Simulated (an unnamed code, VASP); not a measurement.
# Cross-check of P between VASP and the unnamed code, part 2 of 2

Wanted: the spread between two codes on one cell, functional and k mesh. The cell is taken from a series of runs on this material, whose earlier steps may have relaxed, scaled, displaced or heated it; both programs get it as it stands.

VASP 6.6.1 and the unnamed code.

So far: The structure; VASP: single point, PBE, pair 1; the unnamed code: single point, PBE, pair 1; Comparison; VASP: single point, PBE, pair 2.

## (6) the unnamed code: single point, PBE, pair 2

Level of this step: the unnamed code beside VASP: Kohn-Sham DFT, plane waves, PBE (unnamed code).

The same cell, functional, mesh and smearing now go to the unnamed code, which takes its cutoff from its data sets.

The cell is taken from a series of runs on this material, whose earlier steps may have relaxed, scaled, displaced or heated it; both programs get it as it stands.

input.yaml reads:

```yaml
crystal:
  lattice:
    - [3.2551426215, 0.0, 0.0]
    - [-1.6275713108, 2.8190362032, 0.0]
    - [0.0, 0.0, 34.4]
  atoms:
    - { symbol: P, position: [0.3333333333, 0.6666666667, 0.4546438761] }
    - { symbol: P, position: [0.6666666667, 0.3333333333, 0.4184564772] }
    - { symbol: P, position: [0.3333333333, 0.6666666667, 0.5815435228] }
    - { symbol: P, position: [0.6666666667, 0.3333333333, 0.5453561239] }
  periodic: [true, true, false]
kpoints:
  mp_grid: { grid: [6, 6, 1] }
  band_path:
    path:
      - [0, 0, 0]
      - [0.5, 0, 0]
      - [0.3333333333333, 0.3333333333333, 0]
      - [0, 0, 0]
    npoints: 10
hamiltonian:
  xc: pbe
  pseudopotentials: { kind: paw, paw: { folder: soft_1 } }
scf:
  occupations: { method: fermi_dirac, width: 0.02 }
  n_extra_bands: 5
output:
  eigenvalues: true
  forces: true
  stress: true
  write_density: true
  write_potential: true
  elf: true
  volumetric_format: npy
```

Launch:

```sh
dft run input.yaml --threads 3 --pin off --max-ram 92160MiB --backend cuda --events-out ev --progress --plain --runs-dir out --devices 1 --max-vram 13GiB
```

Numbers of over 12 decimals in the logs are rounded to 6 here.

The program printed:

```text
[...]
GPUs: using 1 of 1 available (devices: 1).
[...]
GPU FFT provider: cuFFT
GPU libraries: cuBLAS 13.8.2, cuFFT 12.4.0, cuSOLVER 12.3.4
Crystal: 4 atoms, lattice volume = 315.667 Å³
Basis set: ecut = 420 eV, 6283 PW (Γ), exchange–correlation on 48×48×480 points (8 copies of the dense FFT grid, shifted against one another)
[...]
k-point 1: bands = [... 6 lower, -7.0752, -7.0625, -7.0102, -5.4874, -3.2511, -3.1276, -1.3066 (-1.3066°), -1.1805, ... 1 higher]
  k-point 2: bands = [... 6 lower, -8.0960, -8.0240, -6.6446, -6.4064, -4.4635, -3.8930, -2.2334, -1.7274, ... 1 higher]
  k-point 6: bands = [... 6 lower, -8.3187, -8.3187, -7.6417, -7.6417, -4.5600, -3.6563, -1.2952, -1.2952, ... 1 higher]
  ° read free of the cell's end (the report's vacuum.weakly_bound_levels)
[key lines of the parts left out:]
SCF converged after 8 iterations
Free energy (F): -3022.525950 eV
Fermi energy:    -5.012939 eV
P = ½ c Tr σ = 2.2240 N/m
```

It took 9.9 s on 1 × NVIDIA H100 80GB HBM3 (shared by up to 6 runs) with 3 threads of AMD EPYC 7R13 (Zen 3), shared host; peak memory 0.97 GiB.

## (7) Side by side

The two programs side by side:

| quantity | unnamed code | VASP | difference |
| --- | --- | --- | --- |
| gap on the k mesh (eV) | 0.927 | 0.948 | -0.020 |

Forces (eV/Å; atoms numbered as in POSCAR):

| atom | unnamed code x, y, z | VASP x, y, z |
| --- | --- | --- |
| P1 | 0.000, 0.000, -0.109 | 0.000, 0.000, -0.203 |
| P2 | 0.000, 0.000, -0.049 | 0.000, 0.000, 0.042 |
| P3 | 0.000, 0.000, 0.049 | 0.000, 0.000, -0.042 |
| P4 | 0.000, 0.000, 0.109 | 0.000, 0.000, 0.203 |

The forces differ by 53 meV/Å r.m.s., which is 63.2 % of the r.m.s. force of 0.084 eV/Å (both taken over all components). A gap on the mesh is an upper bound, since the band edges may lie between its points. Where the cell holds vacuum, a pressure given here is an average over it and none of the material.

## (8) the unnamed code: single point, PBE, pair 3

With cell and atoms fixed, the geometry can't cause a difference; cores, projectors, grids and the points listed under the comparison can.

The cell is taken from a series of runs on this material, whose earlier steps may have relaxed, scaled, displaced or heated it; both programs get it as it stands.

input.yaml, the sections that differ from step 6:

```yaml
crystal:
  lattice:
    - [3.2508893006, 0.0, 0.0]
    - [-1.6254446503, 2.8153527192, 0.0]
    - [0.0, 0.0, 36.0]
  atoms:
    - { symbol: P, position: [0.3333333333, 0.6666666667, 0.4456512842] }
    - { symbol: P, position: [0.6666666667, 0.3333333333, 0.4110341865] }
    - { symbol: P, position: [0.6666666667, 0.3333333333, 0.5889658135] }
    - { symbol: P, position: [0.3333333333, 0.6666666667, 0.5543487158] }
  periodic: [true, true, false]
# kpoints, hamiltonian, scf, output: as in step 6
```

The program printed:

```text
[...]
GPUs: using 1 of 1 available (devices: 1).
[...]
GPU FFT provider: cuFFT
GPU libraries: cuBLAS 13.8.2, cuFFT 12.4.0, cuSOLVER 12.3.4
Crystal: 4 atoms, lattice volume = 329.486 Å³
Basis set: ecut = 420 eV, 6541 PW (Γ), exchange–correlation on 48×48×486 points (8 copies of the dense FFT grid, shifted against one another)
[...]
k-point 1: bands = [... 6 lower, -7.0068, -6.9951, -6.8180, -5.9560, -3.2030, -3.1181, -1.2140 (-1.2140°), -1.1601, ... 1 higher]
  k-point 2: bands = [... 6 lower, -8.0282, -8.0157, -6.6852, -6.2145, -4.3548, -4.0620, -2.2802, -1.8149, ... 1 higher]
  k-point 6: bands = [... 6 lower, -8.1704, -7.9468, -7.8755, -7.6840, -4.2169, -3.9114, -1.0290, -0.9484, ... 1 higher]
  ° read free of the cell's end (the report's vacuum.weakly_bound_levels)
[key lines of the parts left out:]
SCF converged after 9 iterations
Free energy (F): -3022.550984 eV
Fermi energy:    -5.113380 eV
P = ½ c Tr σ = 2.1448 N/m
```

The job ended after 9.4 s (1 × NVIDIA H100 80GB HBM3 (shared by up to 6 runs) with 3 threads of AMD EPYC 7R13 (Zen 3), shared host; peak memory 0.98 GiB).

## (9) VASP: single point, PBE, pair 3

The same cell, functional, mesh and smearing now go to VASP, with its own data sets.

INCAR reads:

```
SYSTEM = P
PREC = Accurate
ENCUT = 400
EDIFF = 1E-06
NELM = 120
ISMEAR = -1
SIGMA = 0.02
LREAL = .FALSE.
ALGO = Normal
GGA = PE
NBANDS = 16
LORBIT = 11
LWAVE = .FALSE.
LCHARG = .FALSE.
ISIF = 2
LDIPOL = .TRUE.
IDIPOL = 3
DIPOL = 0.5 0.5 0.5
LVHAR = .TRUE.
LASPH = .TRUE.
GGA_COMPAT = .FALSE.
EFERMI = MIDGAP
NELMDL = -8
```

POSCAR reads:

```
P
1.0
    3.2508893006      0.0000000000      0.0000000000
   -1.6254446503      2.8153527192      0.0000000000
    0.0000000000      0.0000000000     36.0000000000
P
4
Direct
    0.3333333333      0.6666666667      0.4456512842
    0.6666666666      0.3333333334      0.4110341865
    0.6666666666      0.3333333334      0.5889658135
    0.3333333333      0.6666666667      0.5543487158
```

KPOINTS reads:

```
Automatic mesh
0
Gamma
6 6 1
0 0 0
```

Potentials, in the order of the species: P (PBE family, release 64).

Launch:

```sh
mpirun -np 1 vasp_std
```

The program printed:

```text
[... set-up lines as in an earlier step ...]
 entering main loop
       N       E                     dE             d eps       ncg     rms          rms(c)
DAV:   1     0.122560968365E+03    0.12256E+03   -0.57439E+03   224   0.717E+02
DAV:   2    -0.814191258650E+01   -0.13070E+03   -0.12243E+03   344   0.148E+02
DAV:   3    -0.212986017788E+02   -0.13157E+02   -0.13106E+02   296   0.574E+01
DAV:   4    -0.215738160524E+02   -0.27521E+00   -0.27447E+00   336   0.103E+01
[...]
DAV:  22    -0.213746098206E+02   -0.42899E-05   -0.61972E-08   200   0.830E-04    0.435E-04
DAV:  23    -0.213746113570E+02   -0.15364E-05   -0.29936E-08   200   0.530E-04    0.323E-04
DAV:  24    -0.213746121626E+02   -0.80558E-06   -0.18032E-08   192   0.386E-04
   1 F= -.21374612E+02 E0= -.21374612E+02  d E =-.291520E-17
```

Hardware: 1 MPI rank of Intel Xeon 6975P-C (Granite Rapids), shared host.

OUTCAR, selected parts (step 9):

```text
  Total        1.0670414      1.0670414      0.2031792      0.0000000     -0.0000000     -0.0000000
  in kB        5.1886495      5.1886495      0.9879897      0.0000000     -0.0000000     -0.0000000
  external PRESSURE =       3.7884296 kB  Pullay stress =       0.0000000 kB

 POSITION                                       TOTAL-FORCE (eV/Angst)
 -----------------------------------------------------------------------------------
     -0.00000      1.87690     16.04345        -0.000000      0.000000     -0.178654
      1.62544      0.93845     14.79723         0.000000     -0.000000      0.076030
      1.62544      0.93845     21.20277         0.000000     -0.000000     -0.076030
     -0.00000      1.87690     19.95655        -0.000000      0.000000      0.178654
 -----------------------------------------------------------------------------------
    total drift:                                0.000000     -0.000000     -0.000000

  FREE ENERGIE OF THE ION-ELECTRON SYSTEM (eV)
  ---------------------------------------------------
  free  energy   TOTEN  =       -21.3746121626 eV

  energy  without entropy=      -21.3746121626  energy(sigma->0) =      -21.37461216

[... 1 part as in an earlier step ...]

[... 2 further parts left out ...]
[key lines of the parts left out:]
E-fermi :  -2.4670
```

## (10) Comparison

The two programs side by side:

| quantity | unnamed code | VASP | difference |
| --- | --- | --- | --- |
| gap on the k mesh (eV) | 1.517 | 1.561 | -0.044 |

Forces (eV/Å; atoms numbered as in POSCAR):

| atom | unnamed code x, y, z | VASP x, y, z |
| --- | --- | --- |
| P1 | 0.000, 0.000, -0.086 | 0.000, 0.000, -0.179 |
| P2 | 0.000, 0.000, -0.016 | 0.000, 0.000, 0.076 |
| P3 | 0.000, 0.000, 0.016 | 0.000, 0.000, -0.076 |
| P4 | 0.000, 0.000, 0.086 | 0.000, 0.000, 0.179 |

The forces differ by 53 meV/Å r.m.s., which is 67.4 % of the r.m.s. force of 0.079 eV/Å (both taken over all components). A gap on the mesh is an upper bound, since the band edges may lie between its points. Where the cell holds vacuum, a pressure given here is an average over it and none of the material.

## (11) Outcome

| Property | Result |
| --- | --- |
| r.m.s. force difference (single point, PBE, pair 1) | 53 meV/Å |
| difference in gap on the k mesh (single point, PBE, pair 1) | -0.040 eV |
| r.m.s. force difference (single point, PBE, pair 2) | 53 meV/Å |
| r.m.s. force difference (single point, PBE, pair 3) | 53 meV/Å |
| difference in gap on the k mesh (single point, PBE, pair 3) | -0.044 eV |

The r.m.s. force difference is 53 meV/Å (single point, PBE, pair 2), beyond the 12 meV/Å picked in this series as the mark of a large difference. What causes the difference of the single point, PBE, pair 1 pair stays open here. What causes the difference of the single point, PBE, pair 2 pair stays open here. What causes the difference of the single point, PBE, pair 3 pair stays open here. 3 further pairs of this series are not shown here. Such differences can come from data sets, numerical settings and the points named under the comparisons, not from the functional's error against experiment.

[Lines on the potential files, build, host, timing and source positions are cut from VASP's logs without a mark.]

[Logs are printed without paths, hosts, clocks, repeated set-up lines and the standing remarks that a program may print on its own settings, such as how far it seeks lower states.]

[Hosts, paths, dates, database ids (printed as entryN), source tags and the programs' standing remarks are cut or masked in the printed files.]

[VASP runs that did not converge can be left out without a line of their own.]
